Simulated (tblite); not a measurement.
# How the settings of tblite move a run on YSb

Simulated with tblite 0.8.0. This is a test of settings. The cell was built from a prototype and was relaxed with r2SCAN in plane waves (unnamed code). Not every such cell is a known phase. All runs are without spin polarisation.

The symmetry is F-43m (No. 216, cubic); conventional cell a = 6.937 Å, 41.72 Å³ an atom. Y is surrounded by 4 Sb at 3.00 Å; Sb is surrounded by 4 Y at 3.00 Å.

The base run uses GFN1-xTB on a cluster of 64 atoms.

```python
import json
from ase import Atoms
from ase.build import make_supercell
from ase.units import Bohr, GPa, Hartree
from tblite.interface import Calculator

atoms = Atoms(['Y', 'Sb'],
              cell=[[0.0, 3.46825967, 3.46825967], [3.46825967, 0.0, 3.46825967], [3.46825967, 3.46825967, 0.0]],
              scaled_positions=[[0.0, 0.0, 0.0], [0.25, 0.25, 0.25]],
              pbc=True)
cluster = make_supercell(atoms, [[-2, 2, 2], [-2, -2, 2], [2, -2, 2]])
calc = Calculator('GFN1-xTB', cluster.numbers, cluster.positions / Bohr, lattice=cluster.cell[:] / Bohr, periodic=cluster.pbc)
calc.set('temperature', 0.02 / Hartree)
calc.set('max-iter', 150)
res = calc.singlepoint()
levels = res.get('orbital-energies') * Hartree
nv = round(res.get('orbital-occupations').sum() / 2)
cells = len(cluster) // len(atoms)
out = {'energy_per_cell': res.get('energy') * Hartree / cells, 'homo': levels[nv - 1], 'lumo': levels[nv],
       'stress': (-res.get('virial') * Hartree / cluster.get_volume() / GPa).tolist(), 'charges': res.get('charges')[:len(atoms)].tolist(), 'electrons': 2 * nv / cells}
json.dump(out, open('results.json', 'w'))
for key, value in out.items():
    print(key, value)
```

Command: `python run.py`. It took 4.4 s on 1 thread of Arm Neoverse V1, with other jobs on the host, peak memory 0.16 GiB.

It converged with no gap at the points read and a pressure of -11.18 GPa (positive in compression). xTB was fitted to molecules, so gaps, charges and pressures of solids can be far off.

Each further run moved one setting: method (Hamiltonian); mixer-damping (damping of the charge mixer); accuracy (scale of the thresholds); cluster (size of the cluster in conventional cells). Changes are from the base run, which isn't itself converged in every setting; energies of another Hamiltonian, functional, basis or charge aren't compared, and those at a high electronic temperature are mostly its entropy term.

```
                            setting  how it ended  gap change (eV)  energy change (meV/atom)  pressure change (GPa)  time (s)
                 method = IPEA1-xTB     converged             0.78                         –                  -9.57       3.7
                mixer-damping = 0.1     converged             0.00                       0.0                   0.00       4.1
                    accuracy = 0.01     converged             0.00                       0.0                   0.00       5.1
accuracy = 1000.0 (poor on purpose)     converged             0.00                     -65.2                  -2.02       2.4
  cluster = 1x1x1 (poor on purpose)     converged             0.00                     637.2                   8.98      0.84
```

mixer-damping = 0.1 changes nothing that matters here. accuracy = 0.01 changes nothing that matters here.

No spin-orbit coupling is included; it can move band edges with weight on the heavy atoms by tenths of an eV.
